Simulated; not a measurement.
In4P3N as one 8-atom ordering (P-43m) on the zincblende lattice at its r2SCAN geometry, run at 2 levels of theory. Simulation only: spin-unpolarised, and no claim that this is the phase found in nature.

The r2SCAN input:
```yaml
crystal:
  lattice:
    - [5.6782731579, 0.0, 0.0]
    - [0.0, 5.6782731579, 0.0]
    - [0.0, 0.0, 5.6782731579]
  atoms:
    - { symbol: "N", position: [0.0, 0.0, 0.0] }
    - { symbol: In, position: [0.7714462073, 0.7714462073, 0.7714462073] }
    - { symbol: P, position: [0.5, 0.5, 0.0] }
    - { symbol: In, position: [0.2285537927, 0.2285537927, 0.7714462073] }
    - { symbol: P, position: [0.5, 0.0, 0.5] }
    - { symbol: In, position: [0.2285537927, 0.7714462073, 0.2285537927] }
    - { symbol: P, position: [0.0, 0.5, 0.5] }
    - { symbol: In, position: [0.7714462073, 0.2285537927, 0.2285537927] }
kpoints:
  mp_grid: { grid: [4, 4, 4] }
  band_path:
    path: [[0.0, 0.0, 0.0], [0.0, 0.5, 0.0], [0.5, 0.5, 0.0], [0.5, 0.5, 0.5]]
    npoints: 1
hamiltonian:
  xc: r2scan
scf:
  occupations: { method: fermi_dirac, width: 0.02 }
  n_extra_bands: 6
output:
  forces: true
  stress: true
  eigenvalues: true
  write_density: true
  write_potential: true
  elf: true
  volumetric_format: npy
```

Main results, then, where recorded, the levels near the gap in eV from the Fermi energy (columns number the bands from 0), one row a point of the path (Γ, X, M, R):
```
Crystal: 8 atoms, lattice volume = 183.083 Å³
Symmetry: 24 space group operations
Space group: P-43m (ITA 215)
```
```
Basis set: ecut = 500 eV, 4697 PW (Γ)
Bands: 42, of which v1, the nominal top of the filled ones, is band 36 counted from 1 (35 counted from 0)
k-points: 10 of 64 (time reversal used)
Free energy (F): -25111.166006 eV
Internal energy: -25111.164722 eV  (E = F + TS)
E sigma→0 (E₀):  -25111.165364 eV
Entropy (-TS):   -0.001284 eV (-0.161 meV/atom)
Fermi energy:    7.294645 eV
--- Forces (eV/Å), atoms counted from 1 ---
  atom   1  N       0.00000      0.00000      0.00000
  atom   2  In    -0.00007    -0.00007    -0.00007
  atom   3  P       0.00000      0.00000      0.00000
  atom   4  In      0.00007      0.00007    -0.00007
  atom   5  P       0.00000      0.00000      0.00000
  atom   6  In      0.00007    -0.00007      0.00007
  atom   7  P       0.00000      0.00000      0.00000
  atom   8  In    -0.00007      0.00007      0.00007
--- Stress (GPa, compression-positive) ---
       -0.037703       0.000000       0.000000
        0.000000      -0.037703       0.000000
        0.000000       0.000000      -0.037703
  P = ⅓ Tr σ = -0.0377 GPa (-0.377 kbar)
```
```tsv
band_33	band_34	band_35	band_36	band_37	band_38
-0.064	-0.015	-0.015	-0.015	1.814	1.814
-1.889	-1.018	-1.018	2.534	2.614	3.232
-1.594	-0.961	-0.393	2.271	3.221	3.954
-0.860	-0.341	-0.341	0.157	2.569	2.569
```

With r2SCAN the gap closes, the bands meeting at Γ.

HSE06. Against the first input these blocks differ (the band path and keys that only write files left aside):
```yaml
hamiltonian:
  xc: hse06
```

```
Basis set: ecut = 420 eV, 3695 PW (Γ)
Bands: 42, of which v1, the nominal top of the filled ones, is band 36 counted from 1 (35 counted from 0)
k-points: 10 of 64 (time reversal used)
Exchange kernel: α = 0.2500, screened, ω = 0.2079 Å⁻¹, Wigner–Seitz truncation, v(0) = 1046.5912 eV·Å³, q-mesh 4×4×4
hybrid outer 1: dexx = +3.583e-2 eV, tail = 4.71e-5 eV
hybrid outer 2: dexx = +1.147e-6 eV, tail = 1.16e-8 eV, Δε = 1.51e-3 eV, ΔF = 1.90e-3 eV/Å
Free energy (F): -25060.040764 eV
Internal energy: -25060.040757 eV  (E = F + TS)
E sigma→0 (E₀):  -25060.040760 eV
Entropy (-TS):   -0.000007 eV (-0.001 meV/atom)
Fermi energy:    7.188903 eV
--- Forces (eV/Å), atoms counted from 1 ---
  atom   1  N       0.00000      0.00000      0.00000
  atom   2  In      0.00168      0.00168      0.00168
  atom   3  P       0.00000      0.00000      0.00000
  atom   4  In    -0.00168    -0.00168      0.00168
  atom   5  P       0.00000      0.00000      0.00000
  atom   6  In    -0.00168      0.00168    -0.00168
  atom   7  P       0.00000      0.00000      0.00000
  atom   8  In      0.00168    -0.00168    -0.00168
--- Stress (GPa, compression-positive) ---
       -0.495320       0.000000       0.000000
        0.000000      -0.495320       0.000000
        0.000000       0.000000      -0.495320
  P = ⅓ Tr σ = -0.4953 GPa (-4.953 kbar)
```
```tsv
band_33	band_34	band_35	band_36	band_37	band_38
-0.170	-0.170	-0.170	0.148	1.999	1.999
-2.162	-1.222	-1.222	2.797	2.893	3.606
-1.866	-1.126	-0.589	2.628	3.666	4.299
-1.019	-0.537	-0.537	0.442	2.836	2.836
```

HSE06 gives a direct gap of 0.32 eV at Γ. The mean stress, -0.5 GPa, is small, and the program warns that its thresholds are loose for a hybrid's stress.

Totals of different functionals can't be compared.

The runs are scalar-relativistic, without spin-orbit coupling.

The meshes of the hybrids are coarse, so their gaps aren't converged to the digits shown.

Time and hardware: 5 timed runs behind this (inputs of 8 atoms) needed 8.2 s to 2.2 min of wall time each (median 14 s), on 4 threads of Arm Neoverse V1. Among them: r2SCAN single point, 8.2 s; r2SCAN relaxation, 19 s; HSE06 single point, 2.2 min. Launch command: `dft run input.yaml --threads 4 --pin off --max-ram 6451MiB --backend cpu --events-out ev --progress --plain --runs-dir out`. Each time covers all that its run computed. The hosts were shared, and the program was a development build.
